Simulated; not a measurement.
## Lattice dynamics of Hf (model cell, started as body-centred cubic)

Aim: the vibrations of Hf (model cell, started as body-centred cubic), their spectra, and whether the structure is stable.

Method: DFT PBE, scalar-relativistic, plane waves, PAW; PAW set soft_1.

This is not the structure that Hf takes at ambient pressure and room temperature (hexagonal, No. 194); it is a model or a phase of other conditions.

**1. The structure**

The structure is cubic, space group Im-3m (No. 229). The conventional cell has a = 3.530 Å, b = 3.530 Å, c = 3.530 Å, α = 90.00°, β = 90.00°, γ = 90.00°. Hf has 8 Hf at 3.06 Å nearest.

**2. Relaxation**

Harmonic phonons are second derivatives at a point where the forces vanish, and they are wanted at zero stress, so atoms and cell are relaxed first.

Input file input.yaml:

```yaml
crystal:
  lattice:
    - [-1.765, 1.765, 1.765]
    - [1.765, -1.765, 1.765]
    - [1.765, 1.765, -1.765]
  atoms:
    - { symbol: Hf, position: [0.0, 0.0, 0.0] }
kpoints:
  mp_grid: { grid: [16, 16, 16] }
hamiltonian:
  xc: pbe
  pseudopotentials: { kind: paw, paw: { folder: soft_1 } }
scf:
  occupations: { method: gaussian, width: 0.1 }
output:
  forces: true
  stress: true
  eigenvalues: true
  write_density: true
  write_potential: true
  elf: true
  volumetric_format: npy
relax:
  adjacent_minimum: "off"
  f_tol: 0.005
  max_steps: 80
  cell: { stress_tol: 0.05 }
```

On the command line:

```console
> dft run input.yaml --threads 4 --pin off --max-ram 16384MiB --backend cpu --events-out ev --progress --plain --runs-dir out
```

Numbers of over 12 decimals in the logs are rounded to 6 here.

Log:

```text
Engine: dft, aarch64-unknown-linux-gnu
Pseudopotentials: kind: paw
Pseudopotential: Hf, paw, valence charge 26, recommended cutoff 420 eV (normal), soft_1/Hf.paw
Functional definition: PBE
  parameter kappa = 0.804
  parameter beta = 0.066725
  exchange = pbe_x(kappa = kappa, mu = beta*pi^2/3)
  correlation = pbe_c(beta = beta)
Crystal: 1 atoms, lattice volume = 21.993 Å³
Basis set: ecut = 420 eV, 429 PW (Γ), exchange–correlation on 48×48×48 points (8 copies of the dense FFT grid, shifted against one another)
Bands: 17, of which v1, the nominal top of the filled ones, is band 13 counted from 1 (12 counted from 0)
Symmetry: 48 space group operations
Space group: Im-3m (ITA 229), of the structure as read, at distance tolerance 2.8e-5 Å
k-points: 145 of 4096
Non-local potential: Hf, projectors of the file, l = 0: 3, l = 1: 2, l = 2: 2, l = 3: 3
PAW form: soft (Blöchl's): semilocal exchange-correlation on the pseudo side does not see the compensation charge
PAW one-centre angular grid: Hf, 590 points (default); XC on 64 Gauss nodes
Initial density: superposition of atomic densities (chi_scale 0.1, normalization cell)
Initial wavefunctions: pseudopotential atomic-orbital guess
Functional: x = pbe(κ = 0.804, μ = 0.219515), c = pbe(β = 0.066725)
SCF iter   1: F=—  HF=-15722.124705 eV  |F-HF|=—  |Δ(HF+E_count)|=         —  Δρ=3.06e-2  dr2=2.67e-1  ethr=3.10e-3  ⟨swp⟩=5.2  Hψ=11128  notcnv=0
preconditioner: auto → Kerker (q_TF=auto, 2.805 Å⁻¹)  [metal: Δε(μ)=0.005 eV  Ē_g=17.884 eV  σ=0.100 eV  W_gap=0.03  n_scr=12 (ndim 8)  ℏωp=38.8 eV  f_vac=0.000  D(μ)=1.56/eV (n_scr^D=18)]
SCF iter   2: F=—  HF=-15722.067872 eV  |F-HF|=—  |Δ(HF+E_count)|=   5.68e-2  Δρ=1.88e-2  dr2=1.01e-1  ethr=1.03e-3  ⟨swp⟩=3.0  Hψ=5172  notcnv=0  defer=21
SCF iter   3: F=—  HF=-15722.049131 eV  |F-HF|=—  |Δ(HF+E_count)|=   1.87e-2  Δρ=8.33e-3  dr2=1.94e-2  ethr=3.90e-4  ⟨swp⟩=2.0  Hψ=4611  notcnv=0  defer=21
SCF iter   4: F=—  HF=-15722.031521 eV  |F-HF|=—  |Δ(HF+E_count)|=   1.76e-2  Δρ=3.11e-3  dr2=1.01e-3  ethr=7.45e-5  ⟨swp⟩=2.0  Hψ=4899  notcnv=0  defer=21
SCF iter   5: F=—  HF=-15722.032220 eV  |F-HF|=—  |Δ(HF+E_count)|=   6.99e-4  Δρ=6.33e-4  dr2=9.70e-5  ethr=3.87e-6  ⟨swp⟩=2.1  Hψ=3380  notcnv=0  defer=20
SCF iter   6: F=—  HF=-15722.032307 eV  |F-HF|=—  |Δ(HF+E_count)|=   8.72e-5  Δρ=1.25e-4  dr2=1.89e-6  ethr=3.73e-7  ⟨swp⟩=2.3  Hψ=4353  notcnv=0  defer=20
SCF iter   7: F=-15722.032310 eV  HF=-15722.032310 eV  |F-HF|=7.57e-9  |Δ(HF+E_count)|=   3.11e-6  Δρ=2.64e-5  dr2=9.62e-8  ethr=3.85e-10  ⟨swp⟩=10.1  Hψ=22024  notcnv=0
SCF 1 converged in 7 iterations: F = -15722.032310 eV  dr2 = 9.62e-8
  Residual-converged pass: ⟨swp⟩=1.1  Hψ=3068  notcnv=0  max |occ|·‖R‖ = 7.0e-9 eV (tolerance 1.0e-8 eV)  dr2=9.62e-8  dr2_onsite=1.38e-8  max |Δocc| = 5.4e-11
  greatest PAW one-centre occupation: 0.998 electrons in one spin orbital (limit 2), on the Hf atom at site 0 (counted from 0), in its partial waves of l = 0
relax step   1: F+E_penalty+E_count = -15722.03231038 eV  Δ(F+E_penalty+E_count) = +0.000e0 eV  max|allowed force component| = 0.000e0 eV/Å  Δτ_max = 0.0000 Å  P = +1.266 GPa  Ω = 21.993 Å³  (7 SCF iters, dr2 threshold 1.00e-7 eV, accepted)
Crystal: 1 atoms, lattice volume = 22.567 Å³
Initial density: handed on by an earlier stage of this run
Initial wavefunctions: those handed on with the density
iter 1 solved again at ethr=1.85e-7 eV; its pass at ethr=3.10e-3 eV (dr2=4.80e-5 eV) is discarded
SCF iter   1: F=—  HF=-15722.031981 eV  |F-HF|=—  |Δ(HF+E_count)|=         —  Δρ=8.31e-4  dr2=6.02e-5  ethr=1.85e-7  ⟨swp⟩=2.6  Hψ=15918  notcnv=0
preconditioner: auto → Kerker (q_TF=auto, 2.793 Å⁻¹)  [metal: Δε(μ)=0.026 eV  Ē_g=18.473 eV  σ=0.100 eV  W_gap=0.14  n_scr=12 (ndim 8)  ℏωp=38.3 eV  f_vac=0.000  D(μ)=1.55/eV (n_scr^D=12)]
SCF iter   2: F=—  HF=-15722.031942 eV  |F-HF|=—  |Δ(HF+E_count)|=   3.87e-5  Δρ=3.53e-4  dr2=1.39e-5  ethr=1.85e-7  ⟨swp⟩=2.0  Hψ=4060  notcnv=0
SCF iter   3: F=—  HF=-15722.031934 eV  |F-HF|=—  |Δ(HF+E_count)|=   8.21e-6  Δρ=1.77e-4  dr2=3.88e-6  ethr=5.36e-8  ⟨swp⟩=2.1  Hψ=3646  notcnv=0
SCF iter   4: F=—  HF=-15722.031933 eV  |F-HF|=—  |Δ(HF+E_count)|=   9.78e-7  Δρ=6.32e-5  dr2=9.75e-7  ethr=1.49e-8  ⟨swp⟩=2.0  Hψ=4313  notcnv=0
SCF iter   5: F=—  HF=-15722.031932 eV  |F-HF|=—  |Δ(HF+E_count)|=   4.31e-7  Δρ=1.64e-5  dr2=2.46e-8  ethr=3.85e-10  ⟨swp⟩=6.9  Hψ=16963  notcnv=0
SCF iter   6: F=-15722.031932 eV  HF=-15722.031932 eV  |F-HF|=1.58e-8  |Δ(HF+E_count)|=   4.39e-8  Δρ=2.98e-6  dr2=2.30e-9  ethr=9.48e-11  ⟨swp⟩=7.0  Hψ=14092  notcnv=0
SCF 2 converged in 6 iterations: F = -15722.031932 eV  dr2 = 2.30e-9
relax step   2: F+E_penalty+E_count = -15722.03193244 eV  Δ(F+E_penalty+E_count) = +3.779e-4 eV  max|allowed force component| = 0.000e0 eV/Å  Δτ_max = 0.0000 Å  P = -1.345 GPa  Ω = 22.567 Å³  energy of the carried Pulay correction = -1.446e-4 eV  (6 SCF iters, dr2 threshold 1.00e-7 eV, rejected (line search))
Crystal: 1 atoms, lattice volume = 22.268 Å³
iter 1 solved again at ethr=7.11e-8 eV; its pass at ethr=3.10e-3 eV (dr2=1.85e-5 eV) is discarded
SCF iter   1: F=—  HF=-15722.033311 eV  |F-HF|=—  |Δ(HF+E_count)|=         —  Δρ=4.27e-4  dr2=1.51e-5  ethr=7.11e-8  ⟨swp⟩=3.1  Hψ=15441  notcnv=0
preconditioner: auto → Kerker (q_TF=auto, 2.800 Å⁻¹)  [metal: Δε(μ)=0.031 eV  Ē_g=18.476 eV  σ=0.100 eV  W_gap=0.17  n_scr=12 (ndim 8)  ℏωp=38.5 eV  f_vac=0.000  D(μ)=1.47/eV (n_scr^D=12)]
SCF iter   2: F=—  HF=-15722.033304 eV  |F-HF|=—  |Δ(HF+E_count)|=   7.32e-6  Δρ=1.78e-4  dr2=3.53e-6  ethr=5.81e-8  ⟨swp⟩=2.0  Hψ=4060  notcnv=0
SCF iter   3: F=—  HF=-15722.033300 eV  |F-HF|=—  |Δ(HF+E_count)|=   3.45e-6  Δρ=9.43e-5  dr2=1.07e-6  ethr=1.36e-8  ⟨swp⟩=2.1  Hψ=3607  notcnv=0
SCF iter   4: F=—  HF=-15722.033296 eV  |F-HF|=—  |Δ(HF+E_count)|=   4.30e-6  Δρ=3.04e-5  dr2=2.26e-7  ethr=4.12e-9  ⟨swp⟩=2.0  Hψ=4333  notcnv=0
SCF iter   5: F=—  HF=-15722.033296 eV  |F-HF|=—  |Δ(HF+E_count)|=   1.07e-7  Δρ=5.95e-6  dr2=4.35e-9  ethr=8.69e-10  ⟨swp⟩=2.3  Hψ=4118  notcnv=0
SCF iter   6: F=—  HF=-15722.033296 eV  |F-HF|=—  |Δ(HF+E_count)|=   7.73e-9  Δρ=1.39e-6  dr2=3.40e-10  ethr=1.67e-11  ⟨swp⟩=2.0  Hψ=4357  notcnv=0
SCF iter   7: F=-15722.033296 eV  HF=-15722.033296 eV  |F-HF|=0.00e0  |Δ(HF+E_count)|=  6.48e-10  Δρ=2.92e-7  dr2=9.97e-12  ethr=1.00e-12  ⟨swp⟩=5.3  Hψ=14774  notcnv=0
SCF 3 converged in 7 iterations: F = -15722.033296 eV  dr2 = 9.97e-12
relax step   3: F+E_penalty+E_count = -15722.03329569 eV  Δ(F+E_penalty+E_count) = -9.853e-4 eV  max|allowed force component| = 0.000e0 eV/Å  Δτ_max = 0.0000 Å  P = -0.022 GPa  Ω = 22.268 Å³  energy of the carried Pulay correction = -6.967e-5 eV  (7 SCF iters, accepted)
Initial wavefunctions: pseudopotential atomic-orbital guess (no wavefunctions were taken with the density)
iter 1 solved again at ethr=1.63e-9 eV; its pass at ethr=3.10e-3 eV (dr2=4.24e-7 eV) is discarded
SCF iter   1: F=—  HF=-15722.033327 eV  |F-HF|=—  |Δ(HF+E_count)|=         —  Δρ=2.49e-4  dr2=2.88e-7  ethr=1.63e-9  ⟨swp⟩=4.7  Hψ=21009  notcnv=0
preconditioner: auto → Kerker (q_TF=auto, 2.800 Å⁻¹)  [metal: Δε(μ)=0.031 eV  Ē_g=18.484 eV  σ=0.100 eV  W_gap=0.17  n_scr=12 (ndim 8)  ℏωp=38.5 eV  f_vac=0.000  D(μ)=1.47/eV (n_scr^D=12)]
SCF iter   2: F=—  HF=-15722.033353 eV  |F-HF|=—  |Δ(HF+E_count)|=   2.62e-5  Δρ=1.27e-4  dr2=8.59e-8  ethr=1.11e-9  ⟨swp⟩=2.1  Hψ=3578  notcnv=0
SCF iter   3: F=—  HF=-15722.033361 eV  |F-HF|=—  |Δ(HF+E_count)|=   7.78e-6  Δρ=4.62e-5  dr2=1.03e-8  ethr=3.31e-10  ⟨swp⟩=2.0  Hψ=3522  notcnv=0
SCF iter   4: F=—  HF=-15722.033362 eV  |F-HF|=—  |Δ(HF+E_count)|=   1.18e-6  Δρ=1.31e-6  dr2=9.12e-11  ethr=3.98e-11  ⟨swp⟩=2.0  Hψ=3758  notcnv=0
SCF iter   5: F=—  HF=-15722.033362 eV  |F-HF|=—  |Δ(HF+E_count)|=  6.08e-10  Δρ=2.06e-7  dr2=2.27e-12  ethr=1.00e-12  ⟨swp⟩=7.8  Hψ=14383  notcnv=0
SCF iter   6: F=-15722.033362 eV  HF=-15722.033362 eV  |F-HF|=1.82e-12  |Δ(HF+E_count)|=    0.00e0  Δρ=1.32e-7  dr2=2.95e-12  ethr=1.00e-12  ⟨swp⟩=6.3  Hψ=12304  notcnv=0
SCF 4 converged in 6 iterations: F = -15722.033362 eV  dr2 = 2.95e-12
relax step   4: F+E_penalty+E_count = -15722.03336245 eV  Δ(F+E_penalty+E_count) = -6.676e-5 eV  max|allowed force component| = 0.000e0 eV/Å  Δτ_max = 0.0000 Å  P = -0.020 GPa  Ω = 22.268 Å³  stress off target by 2.03e-2 GPa  SCF on the basis re-selected at this cell (its energy is not comparable with the rows above)  (6 SCF iters)
basis re-selected at this cell: Δ(F+E_penalty+E_count) = -6.676e-5 eV, ΔP = +0.002 GPa vs the last step (what re-selecting the basis moved, of the pressure what is left beyond the Pulay correction that the steps carried, after the strain that the cell walked since its last selection, with what the two solves' SCF thresholds leave and, on support functions, any second-order correction that the steps lacked; it is no measure of the basis error at this ecutwfc). This SCF's stress stands 2.03e-2 GPa from its target on what of the cell is left free (relax.cell.stress_tol is 5.00e-2 GPa) and its largest allowed force component is 0.00e0 eV/Å (relax.f_tol is 5.00e-3 eV/Å): [rest of the remark cut]
SCF converged after 6 iterations
Free energy (F): -15722.033362 eV
Harris-Foulkes:  -15722.033362 eV  (|F-HF|=1.82e-12)
Internal energy: -15722.026001 eV  (E = F + TS)
E sigma→0 (E₀):  -15722.029682 eV
Entropy (-TS):   -0.007361 eV (-7.361 meV/atom)
Fermi energy:    17.906087 eV
--- Per-component energies (eV) ---
  E_band       = -5.851562
  E_kinetic    = 409.569315
  E_local      = -6298.014779  (includes V_loc(G=0)·N_el)
  E_nonlocal   = 57.510097
  E_hartree    = 3068.612221
  E_xc         = -266.647518
  E_vxc        = -254.921779  (∫ρ·V_xc dr)
  E_paw        = -7696.056874  (= ΣΔE_a)
  E_vpaw       = -57.219123  (= ΣTr[D̂ρ^β])
  E_aug_tail   = 0.000078  (compensation charges beyond the density's cutoff)
  E_ewald      = -4996.998541
  E_smearing   = -0.007361  (= −TS)
  E_closure    = 0.000000  (closes the sum)
  Σ components = -15722.033362   (vs F -15722.033362, Δ=0.00e0)
--- Forces (eV/Å), atoms counted from 1 ---
  atom   1  Hf     0.00000000    -0.00000000     0.00000000
  max |Σ_I F_I| component: 2.70e-30 eV/Å
--- Stress (GPa, compression-positive) ---
       -0.020318      -0.000000       0.000000
        0.000000      -0.020318      -0.000000
       -0.000000      -0.000000      -0.020318
  P = ⅓ Tr σ = -0.0203 GPa (-0.203 kbar)
--- Band table (eV; the first three rows and the last of 145) ---
  k-point 0: bands = [... 9 lower, 6.4894, 6.5203, 10.8589, 19.4341, 19.4341, 19.4341, 22.2297, 22.2297]
  k-point 1: bands = [... 9 lower, 6.4888, 6.5176, 11.0044, 19.3317, 19.3964, 19.5788, 22.0623, 22.2288]
  k-point 2: bands = [... 9 lower, 6.4869, 6.5110, 11.4256, 19.0562, 19.2333, 20.0074, 21.7541, 22.2376]
  k-point 144: bands = [... 9 lower, 6.4982, 6.4982, 15.3128, 15.3128, 24.7176, 24.7176, 24.7176, 25.1676]
--- Relaxed structure (3 steps of the walk, 2 accepted, 1 SCFs on fresh bases) ---
  F+E_penalty+E_count = -15722.03336245 eV   max|allowed force component| = 0.000e0 eV/Å   (the final SCF, on the basis selected at the relaxed cell)
  cell:  # Å, volume = 22.2678 Å³
    - [-1.772308, 1.772308, 1.772308]
    - [1.772308, -1.772308, 1.772308]
    - [1.772308, 1.772308, -1.772308]
  atoms:
    - { symbol: Hf, position: [0.0, 0.0, 0.0] }
```

Wall time 3.7 s (4 threads of Arm Neoverse V2, shared host); peak memory 0.36 GiB; 13 s of CPU time.

The steps of the relaxation:

```csv
step,energy less that of the first step (eV),largest force component (eV/Å),pressure (GPa),volume (Å³)
1,0.0000,0.0000,1.27,21.99
2,0.0004,0.0000,-1.34,22.57
3,-0.0010,0.0000,-0.02,22.27
4*,-0.0011,0.0000,-0.02,22.27
```

Relaxation steps marked * repeat the geometry before them on a plane-wave basis chosen anew for their cell, so energy and pressure can jump there. Relaxation step 2 was tried and not accepted.

```csv
"conventional cell, symmetrised",before,after,change
a (Å),3.530,3.545,+0.4 %
b (Å),3.530,3.545,+0.4 %
c (Å),3.530,3.545,+0.4 %
volume (Å³/atom),21.99,22.27,+1.2 %
```

The relaxed structure:

```cif
data_structure
_symmetry_space_group_name_H-M 'P 1'
_symmetry_Int_Tables_number 1
_cell_length_a 3.0697
_cell_length_b 3.0697
_cell_length_c 3.0697
_cell_angle_alpha 109.471
_cell_angle_beta 109.471
_cell_angle_gamma 109.471
_cell_volume 22.27
loop_
_atom_site_label
_atom_site_type_symbol
_atom_site_fract_x
_atom_site_fract_y
_atom_site_fract_z
_atom_site_occupancy
Hf1 Hf 0.00000 0.00000 0.00000 1
```

Numbers from this step:

* pressure: -0.02032 GPa
* volume per atom: 22.27 Å³
* gap on the k-mesh: 0 eV

ELF in the ac plane of the conventional cell at fractional y = 0.000, with atoms of Hf within 0.2 Å of it. It is the smooth field of the valence electrons, not physical close to the nuclei.

Ten even steps from '0' (0.16) to '9' (0.85), each cell a mean:
```
99840024201699
98630134200479
65310245410146
21001355531001
00023455543100
12345444455422
34555444455544
23455544455432
00134554443210
00002455531000
54200355420134
87520145300368
99740034201589
99850023102699
```
Columns run along a (3.5 Å), rows up along c (3.5 Å), edges of the conventional cell, whose origin can differ from the input's. Atoms in or near the plane, at fractional coordinates: Hf at (0.00, 0.00).

Electrostatic potential energy in the ac plane of the conventional cell at fractional y = 0.000, with atoms of Hf within 0.2 Å of it. With pseudopotentials it is smooth inside the atoms' cores, unlike the true potential.

Ten even steps from '_' (-16 eV) to '@' (20 eV), each cell a mean:
```
--..__::**%%@@@@@@%%++..__::
______==##%%@@@@@@%%**::____
__..--**%%@@@@@@@@@@##++::..
==++**%%@@@@@@@@@@@@%%##**++
##%%%%@@@@@@@@@@@@@@@@@@%%%%
@@@@@@@@@@@@@@@@@@@@@@@@@@@@
@@@@@@@@@@@@@@@@@@@@@@@@@@@@
@@@@@@@@@@@@@@@@@@@@@@@@@@@@
%%%%@@@@@@@@@@@@@@@@@@@@%%%%
****##%%@@@@@@@@@@@@@@%%##**
::::==##%%@@@@@@@@@@%%**==::
____..==##@@@@@@@@%%**--____
::..__::**%%@@@@@@%%++..__..
==::__::**%%@@@@@@##==____--
```
Columns run along a (3.5 Å; values clipped at the 3rd and 97th percentile), rows up along c (3.5 Å), edges of the conventional cell, whose origin can differ from the input's. Atoms in or near the plane, at fractional coordinates: Hf at (0.00, 0.00).

Valence density in the ac plane of the conventional cell at fractional y = 0.000, with atoms of Hf within 0.2 Å of it. It is the smooth field of the valence electrons, not physical close to the nuclei.

Ten steps, logarithmic in the rise over the least value, from '_' (0 e/Å³) to '@' (53 e/Å³), each cell a mean:
```
@@%%++::____________..--**%%
##**==..______________::++**
==--..________________..::--
....______________________..
____________________________
____________________________
____________________________
____________________________
____________________________
____________________________
--::..__________________..::
**++--..______________..==++
%%##++::____________..--**%%
@@%%**--____________..==##@@
```
Columns run along a (3.5 Å), rows up along c (3.5 Å), edges of the conventional cell, whose origin can differ from the input's. Atoms in or near the plane, at fractional coordinates: Hf at (0.00, 0.00).

In this step the volume went from 21.99 to 22.27 Å³/atom.

**3. Relaxing to small forces for the phonons**

Phonons need a cell at rest on their own settings, so the relaxation is repeated with tight tolerances on forces and stress, using the mesh and the filling of the phonon run that follows.

input.yaml, the sections that differ from step 2:

```yaml
crystal:
  lattice:
    - [-1.7723079981, 1.7723079981, 1.7723079981]
    - [1.7723079981, -1.7723079981, 1.7723079981]
    - [1.7723079981, 1.7723079981, -1.7723079981]
  atoms:
    - { symbol: Hf, position: [0.0, 0.0, 0.0] }
scf:
  occupations: { method: methfessel_paxton, width: 0.2 }
output:
  forces: true
  stress: true
  eigenvalues: true
relax:
  adjacent_minimum: "off"
  f_tol: 0.001
  max_steps: 60
  cell: { stress_tol: 0.01 }
# kpoints, hamiltonian: as in step 2
```

Log:

```text
[...]
Crystal: 1 atoms, lattice volume = 22.268 Å³
Basis set: ecut = 420 eV, 429 PW (Γ), exchange–correlation on 48×48×48 points (8 copies of the dense FFT grid, shifted against one another)
Bands: 17, of which v1, the nominal top of the filled ones, is band 13 counted from 1 (12 counted from 0)
Symmetry: 48 space group operations
[...]
k-points: 145 of 4096
[...]
k-point 144: bands = [... 9 lower, 6.5090, 6.5090, 15.3207, 15.3207, 24.7311, 24.7311, 24.7311, 25.1820]
--- Relaxed structure (3 steps of the walk, 2 accepted, 1 SCFs on fresh bases) ---
[...]
cell:  # Å, volume = 22.2563 Å³
    - [-1.772003, 1.772003, 1.772003]
    - [1.772003, -1.772003, 1.772003]
    - [1.772003, 1.772003, -1.772003]
  atoms:
    - { symbol: Hf, position: [0.0, 0.0, 0.0] }
[key lines of the parts left out:]
SCF converged after 4 iterations
Free energy (F): -15722.027596 eV
Fermi energy:    17.917527 eV
P = ⅓ Tr σ = -0.0001 GPa (-0.001 kbar)
```

It took 3.3 s on 4 threads; peak memory 0.36 GiB.

Little changed from the start: no atom moved by 0.005 Å and no cell edge by 0.1 %.

This step gave:

```yaml
pressure: -1.22e-4 GPa
volume_per_atom: 22.26 Å³
```

The forces vanish by symmetry and the pressure is 0.000 GPa, within the tolerances set. The cell now holds 22.26 Å³/atom.

(Continued in part 2 of 2.)

[Logs are printed without paths, hosts, clocks, repeated set-up lines and the standing remarks that a program may print on its own settings, such as how far it seeks lower states.]

[Hosts, paths, dates, database ids (printed as entryN), source tags and the programs' standing remarks are cut or masked in the printed files.]
